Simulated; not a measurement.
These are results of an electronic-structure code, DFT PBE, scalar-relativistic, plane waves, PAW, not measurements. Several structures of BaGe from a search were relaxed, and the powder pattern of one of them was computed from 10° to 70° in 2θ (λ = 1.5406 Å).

Cu Kα1 powder pattern (kinematic, no thermal factors).
```json
{"2θ (°)": "22.07", "relative intensity": "15"}
{"2θ (°)": "22.75", "relative intensity": "8"}
{"2θ (°)": "27.73", "relative intensity": "13"}
{"2θ (°)": "28.30", "relative intensity": "12"}
{"2θ (°)": "28.75", "relative intensity": "44"}
{"2θ (°)": "31.24", "relative intensity": "3"}
{"2θ (°)": "31.58", "relative intensity": "28"}
{"2θ (°)": "31.91", "relative intensity": "100"}
{"2θ (°)": "32.25", "relative intensity": "38"}
{"2θ (°)": "35.35", "relative intensity": "14"}
{"2θ (°)": "36.62", "relative intensity": "16"}
{"2θ (°)": "39.00", "relative intensity": "1"}
{"2θ (°)": "39.28", "relative intensity": "6"}
{"2θ (°)": "39.49", "relative intensity": "18"}
{"2θ (°)": "39.83", "relative intensity": "8"}
{"2θ (°)": "45.02", "relative intensity": "2"}
{"2θ (°)": "46.47", "relative intensity": "16"}
{"2θ (°)": "49.12", "relative intensity": "4"}
{"2θ (°)": "50.91", "relative intensity": "3"}
{"2θ (°)": "51.02", "relative intensity": "1"}
{"2θ (°)": "51.42", "relative intensity": "5"}
{"2θ (°)": "52.01", "relative intensity": "3"}
{"2θ (°)": "53.81", "relative intensity": "6"}
{"2θ (°)": "53.92", "relative intensity": "12"}
{"2θ (°)": "54.08", "relative intensity": "16"}
{"2θ (°)": "55.30", "relative intensity": "4"}
{"2θ (°)": "56.02", "relative intensity": "4"}
{"2θ (°)": "56.45", "relative intensity": "7"}
{"2θ (°)": "56.92", "relative intensity": "18"}
{"2θ (°)": "57.06", "relative intensity": "1"}
{"2θ (°)": "57.27", "relative intensity": "10"}
{"2θ (°)": "57.69", "relative intensity": "14"}
{"2θ (°)": "59.16", "relative intensity": "10"}
{"2θ (°)": "59.32", "relative intensity": "4"}
{"2θ (°)": "59.71", "relative intensity": "6"}
{"2θ (°)": "62.58", "relative intensity": "9"}
{"2θ (°)": "65.17", "relative intensity": "4"}
{"2θ (°)": "65.75", "relative intensity": "1"}
{"2θ (°)": "68.20", "relative intensity": "5"}
{"2θ (°)": "68.62", "relative intensity": "3"}
```

Task: Which structure gives it?
A. Space group P6_3/mmc (No. 194), hexagonal, a = 4.598 Å, c = 17.848 Å. Ba is surrounded by 6 Ge at 3.48 Å; around Ge on its first site lie 3 Ge at 2.65 Å and 6 Ba at 3.48 Å; Ge on its second site has 3 Ge at 2.65 Å and 6 Ba at 3.48 Å.
B. Space group Cmcm (No. 63), orthorhombic, a = 5.080 Å, b = 12.164 Å, c = 4.344 Å. Around Ba lie 7 Ge at 3.45–3.64 Å, 2 Ba at 3.97 Å and 6 Ba at 4.33–4.34 Å; around Ge lie 2 Ge at 2.68 Å and 7 Ba at 3.45–3.64 Å.
C. Space group Pbam (No. 55), orthorhombic, a = 5.721 Å, b = 11.323 Å, c = 3.905 Å. Ba has 8 Ge at 3.45–3.61 Å and 5 Ba at 3.70–3.91 Å; Ge has 1 Ge at 2.53 Å and 8 Ba at 3.45–3.61 Å.

Result: C. Its strongest line, at 2θ = 31.91°, has d = λ/(2 sin θ) = 2.803 Å and is the (1 2 1) reflection of the conventional Pbam cell with a = 5.721 Å, b = 11.323 Å, c = 3.905 Å. The others have their strongest lines at 26.9° (P6_3/mmc); 28.0° (Cmcm). In energy it lies 121 meV/atom above the lowest of those shown.

These are computed cells and needn't be stable.

Timing: 3 of the runs behind this (PBE cell relaxation; inputs of 4 to 8 atoms) needed 36 s to 3.1 min of wall time each, on one thread of AMD EPYC 9R45 (Zen 5). Launch command: `dft run input.yaml --threads 1 --pin off --max-ram 2560MiB --backend cpu --events-out ev --progress --plain --runs-dir out`. The hosts were shared, so the times are rough. The program was a development build.
